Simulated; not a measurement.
## 6 guesses for BaZrO2 and where they end

Method: DFT PBE, scalar-relativistic, plane waves, PAW. Settings: cutoff 420 eV, Γ-centred meshes spaced at most about 0.3 Å⁻¹, and about 0.25 Å⁻¹ or finer for metals (2π included), Gaussian smearing. No spin polarisation in the final relaxations.

Each guess was relaxed in cell and atoms at zero pressure, within the symmetry of its start. Temperature and zero-point effects are left out. Coordination counts O atoms around Ba and Zr (those within 1.25 times the shortest such distance or 1.15 times the sum of covalent radii, 1.27 where that leaves under three).

```csv
guess,made from,start group,V start (Å³/atom),end group,V end (Å³/atom),coordination at the end,gap on mesh (eV),E over the lowest end (meV/atom)
1,CaCdO2 type,P4/mmm,14.7,P4/mmm,16.4,"Ba 6, Zr 6",0,745
2,LiVS2 type,P-3m1,15.1,P-3m1,16.0,"Ba 6, Zr 6",0,442
3,SrFeO2 type,P4/mmm,16.7,P4/mmm,17.9,"Ba 8, Zr 4",0,0
4,LuFeC2 type,Amm2,14.6,Cmmm,22.3,"Ba 2, Zr 4",0,373
5,random cell,P4/mmm,17.3,?,?,?,?,?
6,random cell,R-3m,20.1,R-3m,22.6,"Ba 6, Zr 2",0,349
```

Guess 5 as it starts:

Space group P4/mmm (No. 123). a = 3.437 Å, b = 3.437 Å, c = 5.862 Å, α = 90.00°, β = 90.00°, γ = 90.00°
```csv
atom,site,symmetry,x,y,z
Ba,1d,4/mmm,0.5000,0.5000,0.5000
Zr,1c,4/mmm,0.5000,0.5000,0.0000
O,2g,4mm,0.0000,0.0000,0.1538
```

Task: Fill in the missing row: what does this guess relax into, and where does it rank?

Result: It ends in Ba and Zr ordered on caesium chloride sites, space group P4/mmm (No. 123), with a = 3.010 Å, c = 6.372 Å, 14.4 Å³/atom and no gap. It lies 0.79 eV/atom over the lowest end, above guess 1 and so the highest of the set. Counting O atoms around Ba and Zr, this end has Ba 8, Zr 8 and the lowest (guess 3) has Ba 8, Zr 4.

```
CELL_PARAMETERS angstrom
3.00987 0.00000 0.00000
0.00000 3.00987 0.00000
0.00000 0.00000 6.37168
ATOMIC_POSITIONS crystal
Ba 0.50000 0.50000 0.50000
Zr 0.50000 0.50000 0.00000
O 0.00000 0.00000 0.20000
O 0.00000 0.00000 0.80000
```

Formation energies are uncorrected and refer to the elements' standard structures at the same level (O₂ as a molecule).

Task: Is the lowest end bound against the elements?

Result: Yes: its formation energy is −2.66 eV/atom. Whether it is stable depends on the other phases of the system, which aren't compared here.

The zero gap of Cmmm may come from the functional, which often closes small gaps, or the cell may be a true semimetal. Cells relaxed within their symmetry can be saddle points. A lower structure may well exist outside this small set. Some types were kept out of the candidates beforehand, so the set may lack a known form.

Time and hardware: 6 of the runs behind this (PBE cell relaxation; inputs of 4 atoms) took 78 s to 3.2 min of wall time each (median 2 min), on one thread of Arm Neoverse V1. Launch command: `dft run input.yaml --threads 1 --pin off --max-ram 2560MiB --backend cpu --events-out ev --progress --plain --runs-dir out`. The hosts were shared, so the times are rough. The program was a development build.
